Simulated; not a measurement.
LaSi₂Ru₂: pressure and energy above given cell as volume ratio varies

Results calculated with an electronic-structure code, not measured. Plane-wave density functional theory, PAW datasets, Gaussian smearing 0.05 eV: equation of state, the given cell scaled in volume with shape and atoms relaxed at each volume.

The cell before it is scaled or strained (space group I4/mmm, No. 139):
```
cell vectors (Å)
  -2.1144     2.1144     5.0005
   2.1144    -2.1144     5.0005
   2.1144     2.1144    -5.0005
atoms (fractions of the cell vectors)
La  0.00000  0.00000  0.00000
Ru  0.75000  0.25000  0.50000
Ru  0.25000  0.75000  0.50000
Si  0.35830  0.35830  0.00000
Si  0.64170  0.64170  0.00000
```

Settings of every row: paw set soft_2; functional r2SCAN; spin treatment none; moment partition spheres; spin axis none; wave cutoff 500 eV; k mesh 10x10x10; symmetry use detected.

Atom hubbard u: 0 on all atoms.

```
row  volume ratio  V (Å³/atom)  pressure (GPa)  energy above given cell (meV per atom)
  1          0.96       17.169           5.396                                   11.29
  2          0.98       17.527           2.468                                     2.6
  3             1       17.884          -0.056                                       0
  4          1.02       18.242               ?                                       ?
  5          1.04         18.6          -4.099                                    9.74
  6          1.07       19.136          -6.454                                   27.54
```

Question: what pressure and energy above given cell should row 4 give?

Worked fit of pressure. Take u = (V_r/V)^(2/3) − 1 with V_r = 17.884 Å³ an atom, which is twice the finite (Eulerian) strain; such expansions in the strain, on which the Birch-Murnaghan equation of state is built, carry the rest volume and the bulk modulus. The shown rows have u = 0.02757, 0.01353, 0, -0.02583, -0.04411. Least squares give pressure = −0.0419 + 176.871 × u + 721.47 × u² GPa; a straight line predicts inner rows, each left out in turn, worse (root mean square 0.42 against 0.037 GPa). The rows lie off it by 0.013, -0.015, -0.014, 0.030, -0.014 (root mean square 0.018 GPa). The pressure vanishes at u = 0.0002, or V = 17.88 Å³ an atom, and there the bulk modulus with shape and atoms relaxed is B = −V dP/dV = (2/3)(1 + u) dP/du = 118 GPa. The withheld row has u = -0.01313, so the fit gives −0.0419 + 176.871 × (-0.01313) + 721.47 × (-0.01313)² = -2.240 GPa.

The calculation gave -2.227 GPa. The fit lies 0.013 GPa (0.11 % of the column's range) below it; its largest miss of a shown row is 0.030 GPa.

Worked fit of energy above given cell. Take u = (V_r/V)^(2/3) − 1 with V_r = 17.884 Å³ an atom, which is twice the finite (Eulerian) strain; such expansions in the strain, on which the Birch-Murnaghan equation of state is built, carry the rest volume and the bulk modulus. The shown rows have u = 0.02757, 0.01353, 0, -0.02583, -0.04411. Least squares give energy above given cell = 0.085 + 6.46 × u + 14323.1 × u² meV per atom; a straight line predicts inner rows, each left out in turn, worse (root mean square 8.3 against 0.34 meV per atom). The rows lie off it by 0.14, -0.19, -0.09, 0.27, -0.13 (root mean square 0.18 meV per atom). Its lowest point lies at u = -0.0002, or V = 17.89 Å³ an atom, and the curvature there gives the bulk modulus with shape and atoms relaxed, B = (4/9)(1 + u)² E″(u)/V = 114 GPa. The withheld row has u = -0.01313, so the fit gives 0.085 + 6.46 × (-0.01313) + 14323.1 × (-0.01313)² = 2.47 meV per atom.

The calculation gave 2.64 meV per atom. The fit lies 0.17 meV per atom (6.4 % of the value, 0.62 % of the column's range) below it; its largest miss of a shown row is 0.27 meV per atom.

Wall times with 5 atoms in the input, where recorded: r2SCAN fixed-volume relaxation (5 runs), 65 to 98 s each; r2SCAN single point, 87 s. They ran on 4 threads of Arm Neoverse N1. Launch command: `dft run input.yaml --threads 4 --pin off --max-ram 8192MiB --backend cpu --events-out ev --progress --plain --runs-dir out`. Each time covers all that its run computed. The hosts were shared with other jobs. The program was a development build.
